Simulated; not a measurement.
Level of theory: DFT PBE, scalar-relativistic, plane waves, PAW, and for the lanthanide a 4f-in-core norm-conserving potential. All cells share a 660 eV cutoff and Γ-centred k meshes spaced at most about 0.3 Å⁻¹ (about 0.25 or finer for metals, 2π included). No spin polarisation in the final relaxations.

Temperature and zero-point effects are left out.

Two forms of NdP₂ were relaxed alike.

A.

```xyz
3
Lattice="4.2190 0.0000 0.0000 -2.1095 3.6538 0.0000 0.0000 0.0000 3.9210" Properties=species:S:1:pos:R:3 pbc="T T T"
Nd    0.0000    0.0000    0.0000
P     0.0000    2.4359    1.9605
P     2.1095    1.2179    1.9605
```

B.

```xyz
3
Lattice="-1.9890 1.9890 4.2898 1.9890 -1.9890 4.2898 1.9890 1.9890 -4.2898" Properties=species:S:1:pos:R:3 pbc="T T T"
Nd    0.0000    0.0000    4.2898
P     0.0000    0.0000    1.0797
P     0.0000    0.0000    7.4999
```

Question: Which form is favoured at zero pressure, and by what margin per atom?

Answer: A is lower, by 27 meV/atom. A has the AlB2 type, space group P6/mmm (No. 191), 20.1 Å³/atom and no gap on its mesh; B has the CaC2 type, space group I4/mmm (No. 139), 22.6 Å³/atom and no gap. Counting P atoms around Nd (those within 1.25 times the shortest such distance or 1.15 times the sum of covalent radii, 1.27 where that leaves under three), A has Nd 12 and B has Nd 10. A holds P–P nets (shortest 2.44 Å); B holds P–P pairs (shortest 2.16 Å). The denser one is the lower, and pressure would at first widen the difference. In A, around Nd lie 12 P at 3.13 Å; P has 3 P at 2.44 Å and 6 Nd at 3.13 Å. In B, around Nd lie 8 P at 3.01 Å and 2 P at 3.21 Å; P is surrounded by 1 P at 2.16 Å, 4 Nd at 3.01 Å and 1 Nd at 3.21 Å. Both come from invented guesses.

In P6/mmm, I4/mmm an odd number of valence electrons (the lanthanide is held trivalent, its 4f shell in the core) allows no gap without spin; another valence of the lanthanide, a larger cell or a magnetic state could open one. Cells relaxed within their symmetry can be saddle points.

The lanthanide is trivalent by construction, without f bands, f moments or other valences.

Cost: of two of the runs behind this (PBE cell relaxation; inputs of 3 atoms), the shorter needed 3.7 min of wall time and the longer 11 min, on one thread of Intel Xeon at 2.5 GHz (Skylake/Cascade Lake). Launch command: `dft run input.yaml --threads 1 --pin off --max-ram 2560MiB --backend cpu --events-out ev --progress --plain --runs-dir out`. The hosts were shared, so the times are rough. The program was a development build.
